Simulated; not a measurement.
## Be3ZnSe4 (P-4m2) at 3 levels of theory

One geometry, relaxed with PBE; plane waves with PAW potentials, scalar-relativistic. No spin polarisation. Gaps are the least over mesh and band path; pressure is positive in compression.

```cif
data_structure
_symmetry_space_group_name_H-M 'P-4m2'
_symmetry_Int_Tables_number 115
_cell_length_a 3.7460
_cell_length_b 3.7460
_cell_length_c 10.7198
_cell_angle_alpha 90.000
_cell_angle_beta 90.000
_cell_angle_gamma 90.000
_cell_volume 150.42
loop_
_atom_site_label
_atom_site_type_symbol
_atom_site_symmetry_multiplicity
_atom_site_Wyckoff_symbol
_atom_site_fract_x
_atom_site_fract_y
_atom_site_fract_z
_atom_site_occupancy
Be1 Be 2 f 0.50000 0.50000 0.26254 1
Be2 Be 1 d 0.00000 0.00000 0.50000 1
Zn1 Zn 1 a 0.00000 0.00000 0.00000 1
Se1 Se 2 g 0.50000 0.00000 0.38143 1
Se2 Se 2 g 0.50000 0.00000 0.85421 1
```

| level | cutoff (eV) | k mesh | gap (eV) | pressure (GPa) |
| --- | --- | --- | --- | --- |
| PBE | 420 | 6×6×2 | 2.60 | 0.0 |

Question: What comes out on the same cell with r2SCAN, LDA?

Answer:
| level | cutoff (eV) | k mesh | gap (eV) | pressure (GPa) |
| --- | --- | --- | --- | --- |
| r2SCAN | 500 | 6×6×2 | 3.07 | -1.2 |
| LDA | 420 | 6×6×2 | 2.46 | -4.6 |

The cell was found from a structure generator's guess, not taken from experiment.

Wall time of the runs with 8 atoms in the input, where recorded: PBE cell relaxation, 25 s; PBE single point, 1.7 min; LDA single point, 1.7 min; r2SCAN single point, 2.2 min. They ran on one thread of Intel Xeon 6975P-C (Granite Rapids). This isn't a like-for-like benchmark. The hosts were shared, so the times are rough. The program was a development build.
